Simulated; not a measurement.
All numbers below come from an electronic-structure code, DFT PBE, scalar-relativistic, plane waves, PAW. Cutoff 420 eV, Γ-centred meshes of about 0.25 Å⁻¹ or finer for metals and 0.3 Å⁻¹ for insulators (2π included), Gaussian smearing. No spin polarisation.

Temperature and zero-point effects are left out.

Two relaxed structures of PC₅:

1.

```
CELL_PARAMETERS angstrom
4.53045 0.00000 0.00000
-2.26522 3.92348 0.00000
0.00000 0.00000 4.44288
ATOMIC_POSITIONS crystal
P 0.00000 0.00000 0.13928
C 0.66667 0.33333 0.00843
C 0.00000 0.36808 0.01795
C 0.33333 0.66667 0.00843
C 0.63192 0.63192 0.01795
C 0.36808 0.00000 0.01795
```

2.

```
CELL_PARAMETERS angstrom
1.32282 0.76373 18.00110
-1.32282 0.76373 18.00110
0.00000 -1.52746 18.00110
ATOMIC_POSITIONS crystal
P 0.89302 0.89302 0.89302
P 0.10698 0.10698 0.10698
C 0.27155 0.27155 0.27155
C 0.24330 0.24330 0.24330
C 0.72845 0.72845 0.72845
C 0.75670 0.75670 0.75670
C 0.64292 0.64292 0.64292
C 0.61439 0.61439 0.61439
C 0.35708 0.35708 0.35708
C 0.38561 0.38561 0.38561
C 0.01427 0.01427 0.01427
C 0.98573 0.98573 0.98573
```

Question: Which would you expect to be lower, and how large is the difference?

Answer: Cell 2 is lower, by 28 meV/atom. Cell 1 has space group P31m (No. 157), 13.2 Å³/atom and no gap on its mesh; cell 2 has space group R-3m (No. 166), 9.1 Å³/atom and a gap of 1.61 eV. Counting C atoms around P (those within 1.25 times the shortest such distance or 1.15 times the sum of covalent radii, 1.27 where that leaves under three), cell 1 and cell 2 both have P 3. Cell 1 and cell 2 both hold C–C nets. Even the lower one lies +0.38 eV/atom against the reference forms of the elements (uncorrected), so neither is stable at this level. Both come from trial cells of a structure search, whose lowest cell (P-31m, 11.7 Å³/atom) lies 35 meV/atom below the lower of the two.

For metals, differences of a few meV/atom aren't resolved. Weakly bound directions are ill-defined at this level, which has no dispersion term (P31m, R-3m), and this can change margins and order among such cells. Kohn–Sham gaps at this level usually fall short of measured ones. In P31m an odd number of electrons in the primitive cell allows no gap without spin; a larger cell or a magnetic state could open one. Trial moments fell under 0.15 μB along the way in P31m; another start might hold them. Cells relaxed within their symmetry can be saddle points. Some candidate types were left out of the draw beforehand, so a known form may be missing.

Wall-clock times, where recorded: PBE single point (2 runs, 6 atoms), 18 to 19 s each; PBE cell relaxation (3 runs, 6 to 12 atoms), 55 s to 5.4 min each. They ran on one thread of Arm Neoverse V1. Launch command: `dft run input.yaml --threads 1 --pin off --max-ram 2560MiB --backend cpu --events-out ev --progress --plain --runs-dir out`. The times give a sense of scale, and aren't a controlled comparison. The hosts were shared, and the program was a development build.
